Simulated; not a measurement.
Method: DFT PBE, scalar-relativistic, plane waves, PAW. Settings: cutoff 420 eV, Γ-centred meshes spaced at most about 0.3 Å⁻¹, and about 0.25 Å⁻¹ or finer for metals (2π included), Gaussian smearing. No spin polarisation.

Temperature and zero-point effects are left out.

Question: Order these relaxed structures of LiCa by energy, lowest first, with the energy over the lowest of them.
A.

```
Li Ca
1.0
     0.00000    3.22023    3.22023
     3.22023    0.00000    3.22023
     3.22023    3.22023    0.00000
Li Ca
1 1
Direct
  0.00000 0.00000 0.00000
  0.50000 0.50000 0.50000
```

B.

```
Li Ca
1.0
     3.97483    0.00000    0.00000
     0.00000    3.97483    0.00000
     0.00000    0.00000    3.97483
Li Ca
1 1
Direct
  0.00000 0.00000 0.00000
  0.50000 0.50000 0.50000
```

Answer: B (0 meV/atom), A (206 meV/atom). Forms: B caesium chloride type, Pm-3m; A rock salt type, Fm-3m. Counting all near atoms (those within 1.25 times the shortest distance at each site; a plus sign parts nearer from farther groups): B has Li 8+6, Ca 8+6; A has Li 6, Ca 6. Both come from invented guesses.

Cells relaxed within their symmetry can be saddle points. Some structure types and database cells were kept out of the candidates from the start, so a known form may be missing.
